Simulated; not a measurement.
Structure optimisation: manganese, dhcp

Level of theory: DFT, RPBE, plane waves (420 eV) with PAW, scalar-relativistic. The PAW files were generated under PBE, with cores re-solved for the functional.

k-point mesh 14×14×4, Fermi-Dirac smearing 0.05 eV, starting moments 3.00 ×4 μB. Cell and atoms relax.

Starting structure:

```yaml
crystal:
  lattice:
    - [2.55179, 0.00000, 0.00000]
    - [-1.27589, 2.20991, 0.00000]
    - [0.00000, 0.00000, 8.33414]
  atoms:
    - { symbol: Mn, position: [0.00000, 0.00000, 0.00000] }
    - { symbol: Mn, position: [0.00000, 0.00000, 0.50000] }
    - { symbol: Mn, position: [0.33333, 0.66667, 0.25000] }
    - { symbol: Mn, position: [0.66667, 0.33333, 0.75000] }
```

Task: What cell does the relaxation end in?

Result: P6_3/mmc (spin ignored) with a = 2.508 Å, c = 8.148 Å (c/a = 3.249); 11.10 Å³ per atom against 11.75 at the start (-5.5 %).

Task: How much energy does the relaxation gain?

Result: 16.9 meV per atom.

Path of the relaxation (the plane waves are chosen anew near the end, which can shift the energy a little):

```
step  E − E(final) (meV/atom)  V (Å³/atom)  P (GPa)  max force (eV/Å)
   0                    16.94       11.750    -7.54             0.000
   1                     5.12       11.445    -4.59             0.000
   2                     0.14       10.996     1.68             0.000
   3                    -0.33       11.112    -0.21             0.000
   4                    -0.35       11.099     0.00             0.000
   5                     0.00       11.099     0.02             0.000
```

Task: Which magnetic state does it end in?

Result: ferrimagnetic, largest moment 0.90 μB in the atomic sphere; moments 0.90 ×2, -0.80 ×2 μB.

Time and hardware: the RPBE relaxation behind this (4 atoms in its input) took 77 s (wall time) on 2 threads of Arm Neoverse V1. Launch command: `dft run input.yaml --threads 2 --pin off --max-ram 5120MiB --backend cpu --events-out ev --progress --plain --runs-dir out`. The host was shared, so the time is rough. The program was a development build.
